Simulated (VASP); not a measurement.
Crystal: GePd.

```
Ge Pd
1.0
     6.91000    0.00000    0.00000
     0.00000    3.70000    0.00000
     0.00000    0.00000    5.10000
Ge Pd
4 4
Cartesian
  6.6612 2.7750 1.9890
  0.2488 0.9250 3.1110
  3.2062 2.7750 0.5610
  3.7038 0.9250 4.5390
  5.6662 2.7750 4.4625
  1.2438 0.9250 0.6375
  2.2112 2.7750 3.1875
  4.6988 0.9250 1.9125
```

The cell was built by a generator and needn't be a form met in nature.

| Item | Value |
| --- | --- |
| Program | VASP 6.6.1 |
| Task | relaxation of cell and atoms |
| Functional | PBE |
| Potentials or basis | VASP PAW PBE potentials, release 64 (Ge_d, Pd) |
| Cutoff | 520 eV |
| k mesh | 3 × 5 × 4 |
| Occupations | gaussian, width 0.15 eV |
| Spin | no spin polarisation |

At the start: pressure 11.7 GPa; volume 16.30 Å³/atom.

Question: Where does the relaxation end?

Answer: Over 22 steps the energy falls by 378.3 meV/atom and the volume is 16.52 Å³/atom (+1.4 %); space group Pnma (No. 62, to 0.05 Å).

Step by step:
| step | energy change (eV) | largest force (eV/Å) | pressure (GPa) | volume (Å³) |
| --- | --- | --- | --- | --- |
| 1 | 0.0000 | 4.2044 | 11.68 | 130.39 |
| 2 | -1.8981 | 0.6573 | -10.51 | 153.69 |
| 3 | -2.0038 | 1.1914 | -7.52 | 147.77 |
| 4 | -2.6872 | 0.2793 | 0.23 | 134.98 |
| 5 | -2.6884 | 0.3216 | 1.18 | 134.35 |
| 6 | -2.6884 | 0.2950 | 1.17 | 134.61 |
| 7 | -2.7271 | 0.2847 | 0.21 | 135.62 |
| 8 | -2.7480 | 0.2930 | -0.65 | 136.88 |
| 9 | -2.7491 | 0.3136 | -1.59 | 137.30 |
| 10 | -2.7784 | 0.2749 | -1.52 | 136.20 |
| 11 | -2.8198 | 0.2637 | 1.56 | 132.88 |
| 12 | -2.8522 | 0.1890 | 0.78 | 133.49 |
| 13 | -2.8970 | 0.0975 | -1.23 | 134.88 |
| 14 | -2.9059 | 0.0686 | -1.58 | 135.42 |
| 15 | -2.9369 | 0.0557 | -1.42 | 134.41 |
| 16 | -2.9840 | 0.0939 | 1.49 | 131.26 |
| 17 | -2.9973 | 0.1300 | 0.99 | 131.40 |
| 18 | -2.9973 | 0.0939 | 1.02 | 131.40 |
| 19 | -3.0054 | 0.0721 | 0.39 | 132.23 |
| 20 | -3.0084 | 0.0651 | -0.35 | 132.98 |
| 21 | -3.0139 | 0.0497 | -0.71 | 132.78 |
| 22 | -3.0262 | 0.0642 | -0.16 | 132.15 |

Final structure:
```
Ge Pd
1.0
     5.79413    0.00000    0.00000
     0.00000    4.41460    0.00000
     0.00000    0.00000    5.16652
Ge Pd
4 4
Cartesian
  5.4690 3.3110 1.6303
  0.3251 1.1037 3.5362
  2.5720 3.3110 0.9530
  3.2222 1.1037 4.2136
  4.6983 3.3110 4.1958
  1.0958 1.1037 0.9707
  1.8013 3.3110 3.5540
  3.9928 1.1037 1.6126
```

Time and hardware: the PBE cell relaxation behind this (8 atoms in its input) took 8 min of wall time on one MPI rank of Intel Xeon 6975P-C (Granite Rapids). Launch command: `mpirun -np 1 vasp_std > vasp.out`. The host was shared with other jobs, which can slow a run.
